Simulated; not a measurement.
Calculated with an electronic-structure code: Ba$_{2}$CoMoO$_{6}$, settings compared

The input file (plane waves):

```yaml
crystal:
  lattice:
    - [0.0, 3.993206, 3.993206]
    - [3.993206, 0.0, 3.993206]
    - [3.993206, 3.993206, 0.0]
  atoms:
    - { symbol: Ba, position: [0.25, 0.25, 0.25] }
    - { symbol: Ba, position: [0.75, 0.75, 0.75] }
    - { symbol: Co, position: [0.0, 0.0, 0.0] }
    - { symbol: Mo, position: [0.5, 0.5, 0.5] }
    - { symbol: O, position: [0.7395, 0.2605, 0.2605] }
    - { symbol: O, position: [0.2605, 0.7395, 0.2605] }
    - { symbol: O, position: [0.2605, 0.7395, 0.7395] }
    - { symbol: O, position: [0.7395, 0.2605, 0.7395] }
    - { symbol: O, position: [0.2605, 0.2605, 0.7395] }
    - { symbol: O, position: [0.7395, 0.7395, 0.2605] }
  symmetry: { tolerance: 0.0003 }
kpoints:
  mp_grid: { grid: [4, 4, 4], shift: [0, 0, 0] }
magnetization:
  spin_polarized: false
scf:
  occupations: { method: fermi_dirac }
hamiltonian:
  pseudopotentials: { kind: paw }
  xc: pbe
basis:
  ecutwfc: 420
output:
  forces: true
  stress: true
  eigenvalues: true
  write_density: true
  write_potential: true
  elf: true
  volumetric_format: npy
```

Run with:

```bash
dft run input.yaml --threads 1 --pin off --max-ram 2560MiB --backend cpu --events-out ev --progress --plain --runs-dir out
```

Origin of the cell: a known structure type with other elements, at an estimated volume, so it need not be a known compound.

The smearing width isn't typed, so it takes its default of 0.1 eV.

Output of this run (shortened):

```
SCF iter   1: F=—  HF=-25392.439881 eV  Δρ=1.73e-3  dr2=4.87e-3  defer=7
SCF iter   2: F=—  HF=-25392.441963 eV  Δρ=9.22e-4  dr2=1.28e-3  defer=9
SCF iter   3: F=—  HF=-25392.442134 eV  Δρ=2.46e-4  dr2=9.46e-5  defer=9
SCF iter   4: F=—  HF=-25392.442051 eV  Δρ=8.59e-5  dr2=2.04e-5  defer=9
SCF iter   5: F=—  HF=-25392.442046 eV  Δρ=3.78e-5  dr2=1.79e-6  defer=9
SCF iter   6: F=—  HF=-25392.442045 eV  Δρ=2.10e-5  dr2=7.26e-7  defer=9
SCF iter   7: F=-25392.442045 eV  HF=-25392.442045 eV  Δρ=6.11e-6  dr2=7.36e-8
SCF 1 converged in 7 iterations: F = -25392.442045 eV  dr2 = 7.36e-8
SCF converged after 7 iterations
Free energy (F): -25392.442045 eV
Harris-Foulkes:  -25392.442045 eV  (|F-HF|=5.63e-8)
Internal energy: -25392.306587 eV  (E = F + TS)
E sigma→0 (E₀):  -25392.374316 eV
Entropy (-TS):   -0.135458 eV (-13.546 meV/atom)
Fermi energy:    12.915711 eV
--- Per-component energies (eV) ---
  E_band       = -412.717032
  E_kinetic    = 2282.003646
  E_local      = -7562.094064  (includes V_loc(G=0)·N_el)
  E_nonlocal   = 1002.172203
  E_hartree    = 3027.118824
  E_xc         = -1124.082829
  E_vxc        = -1274.086481  (∫ρ·V_xc dr)
  E_paw        = -16114.773183  (= ΣΔE_a)
  E_vpaw       = -914.971540  (= ΣTr[D̂ρ^β])
  E_aug_tail   = 0.014669  (compensation charges beyond the density's cutoff)
  E_ewald      = -6902.665854
  E_smearing   = -0.135458  (= −TS)
  Σ components = -25392.442045   (vs F -25392.442045, Δ=0.00e0)
--- Forces (eV/Å), atoms counted from 1 ---
  atom   1  Ba     0.000000    -0.000000    -0.000000
  atom   2  Ba    -0.000000     0.000000     0.000000
  atom   3  Co    -0.000000     0.000000     0.000000
[… 2 lines left out …]
  atom   6  O     -0.000000    -1.155681    -0.000000
  atom   7  O      1.155681    -0.000000     0.000000
  atom   8  O      0.000000     1.155681    -0.000000
  atom   9  O     -0.000000    -0.000000    -1.155681
  atom  10  O     -0.000000    -0.000000     1.155681
  max |Σ_I F_I| component: 1.11e-15 eV/Å
--- Stress (GPa, compression-positive) ---
        5.179819       0.000000      -0.000000
       -0.000000       5.179819       0.000000
        0.000000       0.000000       5.179819
  P = ⅓ Tr σ = 5.1798 GPa (51.798 kbar)
```

The same input was run again with these changes:

1. `scf.mixing.preconditioner` default → local_kerker; `scf.mixing.algorithm` default → broyden; `scf.mixing.beta` default → 0.7; `scf.mixing.ndim` default → 4
2. `hamiltonian.xc` pbe → r2scan; `basis.ecutrho_ratio` default → 9
3. `hamiltonian.xc` pbe → lda; `scf.occupations.method` fermi_dirac → gaussian; `scf.occupations.width` default → 0.2
4. `crystal.symmetry` { tolerance: 0.0003 } → { detect: false }; `hamiltonian.hubbard` default → { sites: [{ species: Co, l: d, u_eff: 4.0 }], double_counting: amf }

| run | end | SCF iterations | P (GPa) | max force component (eV/Å) | moment (μB) | ΔE(σ→0) (meV/atom) |
| --- | --- | --- | --- | --- | --- | --- |
| base | converged | 7 | 5.18 | 1.156 | – | 0 |
| 1 | converged | 7 | 5.18 | 1.156 | – | 0.00 |
| 2 | converged | 10 | 1.99 | 0.942 | – | – |
| 3 | converged | 8 | -6.80 | 1.029 | – | – |
| 4 | converged | 17 | 6.08 | 1.168 | – | – |

Energies are compared only where functional, datasets, charge and starting cell are the same.


Caveats of the base run: no spin polarisation, so a magnetic state may lie lower; the k mesh is coarse if the cell is a metal.

Run 2: the cutoff lies below the datasets' advice.
Run 3: wide smearing.

The base run ran for 4.4 s on 1 thread of Arm Neoverse V2, with other jobs on the host, peak memory 0.42 GiB, from the program's own first density.
